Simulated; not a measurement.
# CoS2: the cost of one run

Program: an electronic-structure code. Level of theory: DFT PBE, scalar-relativistic, plane waves, PAW. These are calculated values, not measurements.

1 further run of the same task is left out (it didn't finish).

## Step 1: Starting point

Symmetry: Fm-3m, No. 225, cubic system. Conventional cell: a = 5.598 Å, b = 5.598 Å, c = 5.598 Å, α = 90.00°, β = 90.00°, γ = 90.00°. Around Co (site symmetry m-3m) lie 8 S at 2.42 Å. S (site symmetry -43m) is surrounded by 4 Co at 2.42 Å.

Coordinates:

```xyz
3
Lattice="0.0000 2.7989 2.7989 2.7989 0.0000 2.7989 2.7989 2.7989 0.0000" Properties=species:S:1:pos:R:3 pbc="T T T"
Co    0.0000    0.0000    0.0000
S     1.3995    1.3995    1.3995
S     4.1984    4.1984    4.1984
```

Recipe of the guess: random cell by space group and Wyckoff sites (Fm-3m, No. 225). Lengths come from tabulated atomic sizes and are only a guess.

## Step 2: A first look at the guess

Input file input.yaml:

```yaml
crystal:
  lattice:
    - [0.0, 2.79892225, 2.79892225]
    - [2.79892225, 0.0, 2.79892225]
    - [2.79892225, 2.79892225, 0.0]
  atoms:
    - { symbol: Co, position: [0.0, 0.0, 0.0], spin: 3.0 }
    - { symbol: S, position: [0.25, 0.25, 0.25] }
    - { symbol: S, position: [0.75, 0.75, 0.75] }
basis:
  ecutwfc: 420
kpoints:
  mp_grid: { grid: [6, 6, 6] }
hamiltonian:
  xc: pbe
scf:
  occupations: { method: gaussian, width: 0.1 }
  lower_state_search: "off"
output:
  forces: true
  stress: true
  eigenvalues: true
  populations: true
magnetization:
  spin_polarized: true
```

The run is started by

```console
dft run input.yaml --threads 1 --pin off --max-ram 2048MiB --backend cpu --events-out ev --progress --plain --runs-dir out
```

What time and memory should one allow on 1 thread of Arm Neoverse V1, shared host?

About 3.8 s, with a peak of 0.29 GiB.
